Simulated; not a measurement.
What DFT gives for NiSb

```
CELL_PARAMETERS angstrom
2.78562 2.78562 0.00000
-2.78562 2.78562 0.00000
0.00000 0.00000 5.57125
ATOMIC_POSITIONS crystal
Ni 0.00000 0.00000 0.00000
Ni 0.50000 0.50000 0.50000
Sb 0.00000 0.00000 0.50000
Sb 0.50000 0.50000 0.00000
```

Method: PBEsol, collinear spin; PAW, plane waves to 420 eV, 5×5×3 (shifted by 0.5, 0.5, 0.5 steps) mesh, fermi-dirac occupations (width 0.1 eV), atoms fixed.

The state carries no moments; the state need not be the lowest.

Is it stable against the elements?

0.26 eV an atom against the elements' usual phases (free molecules for gases, crystals otherwise, with no correction for O₂ or N₂), so at this geometry it isn't bound against them. Relaxing would lower it.

What happens at the Fermi level?

It is a metal, with about 3.7 states/eV a cell as the mean within 0.25 eV of the Fermi level, mostly Ni d (56 %) and Sb p (33 %).

Describe some of the short contacts.

Ni–Sb at 2.79 Å: least valence density 0.27 e/Å³ and ELF 0.41 there. Both are smooth PAW fields, read partly inside the augmentation spheres.

How is the charge shared?

Bader charges in e: Ni -0.13, Sb +0.13. In the mean Sb gives up most and Ni takes most, against the order of Pauling's electronegativities.

Origin: a known structure type with other elements, at an estimated volume, so it need not be a known compound. Caveats: the k mesh is coarse if the cell is a metal.

The run behind this (4 atoms in its input) took 23 s of wall time on one thread (processor not recorded). The program was a development build.
